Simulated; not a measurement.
Structure optimisation: ytterbium, diamond

Theory: DFT, RPBE, plane waves (420 eV) with PAW, scalar-relativistic. (PAW data from PBE, frozen cores regenerated.)

k-point mesh 7×7×7, Fermi-Dirac smearing 0.1 eV, no spin polarisation. Cell and atoms relax.

Starting structure:

```yaml
crystal:
  lattice:
    - [0.00000, 3.81970, 3.81970]
    - [3.81970, 0.00000, 3.81970]
    - [3.81970, 3.81970, 0.00000]
  atoms:
    - { symbol: Yb, position: [0.12500, 0.12500, 0.12500] }
    - { symbol: Yb, position: [0.87500, 0.87500, 0.87500] }
```

The pressure at the start is 2.5 GPa. By how much does the volume change?

From 55.73 to 90.29 Å³ per atom, 62.0 %. The final cell has a = 8.972 Å.

How much energy does the relaxation gain?

215.9 meV per atom.

Cost: the RPBE relaxation behind this (2 atoms in its input) needed 36 s of wall time on 2 threads (processor not recorded). The program was a development build.
